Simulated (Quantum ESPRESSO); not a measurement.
Set up this calculation in Quantum ESPRESSO 7.5, as the native input.

| Quantity | Value |
| --- | --- |
| Task | single point |
| Functional | PBE |
| Potentials or basis | GBRV 1.5 PBE |
| Cutoff | 612 eV |
| Density cutoff | 4898 eV |
| k mesh | 5 × 5 × 5 |
| Occupations | gaussian, width 0.05 eV |
| Spin | collinear spin, zero start |
| Starting moments | [0.0, 0.0] μB |
| Fixed moment | 0 μB |
| Hubbard terms | Pd d U = 3 eV |
| Hubbard projectors | ortho-atomic |
| Double | 3 |
| Start of the occupations | atomic |
| Moments locked | total |
| Magnetic state asked for | nm_spin |
| Formal shell electrons | 1 d8 |
| SCF threshold | 8e-08 Ry |
| Most SCF iterations | 100 |
| Mixing ndim | 20 |
| Mixing beta | 0.7 |

Crystal: TePd.

```
Pd Te
1.0
     4.03477    0.00000    0.00000
    -2.01739    3.49422    0.00000
     0.00000    0.00000    3.93774
Pd Te
1 1
Direct
  0.00000 0.00000 0.00000
  0.66667 0.33333 0.50000
```

Measurements of this composition are mostly on another form, of space group No. 194.

One way to write it, as run:

pw.in

```
&CONTROL
  calculation = 'scf'
  prefix = 'pwscf'
  outdir = './tmp'
  pseudo_dir = './pseudo'
  tprnfor = .true.
  tstress = .true.
  disk_io = 'nowf'
/
&SYSTEM
  ibrav = 0
  nat = 2
  ntyp = 2
  ecutwfc = 45
  ecutrho = 360
  nbnd = 21
  occupations = 'smearing'
  smearing = 'gaussian'
  degauss = 0.00367493
  nspin = 2
  starting_magnetization(1) = 0
  starting_magnetization(2) = 0
  tot_magnetization = 0
/
&ELECTRONS
  conv_thr = 8d-08
  electron_maxstep = 100
  mixing_beta = 0.7
  mixing_ndim = 20
/
ATOMIC_SPECIES
Pd   106.4200 pd_pbe_v1.4.uspp.F.UPF
Te   127.6000 te_pbe_v1.uspp.F.UPF
CELL_PARAMETERS angstrom
   4.0347723400    0.0000000000    0.0000000000
  -2.0173861700    3.4942153400    0.0000000000
   0.0000000000    0.0000000000    3.9377379000
ATOMIC_POSITIONS crystal
Pd     0.0000000000    0.0000000000    0.0000000000
Te     0.6666666667    0.3333333333    0.5000000000
K_POINTS automatic
5 5 5 0 0 0
HUBBARD {ortho-atomic}
U Pd-4d 3.0
```

Potentials or basis: GBRV 1.5 PBE.

Run with:

```console
$ OMP_NUM_THREADS=1 mpirun -n 2 pw.x -nk 2 -in pw.in > pw.out
```

It gave:

The pressure is -10.5 GPa and the net moment is 0.00 μB per cell. The absolute moment is 0.00 μB per cell and the valence electrons inside the program's atomic spheres are Pd 14.94; Te 3.76.

Caveat: the total moment is fixed, so each spin has its own Fermi level; the U is typed as a test and isn't derived for this compound.

Wall time 12 s on 2 MPI ranks on Arm Neoverse V2, on a shared host, peak memory 0.38 GiB a rank.
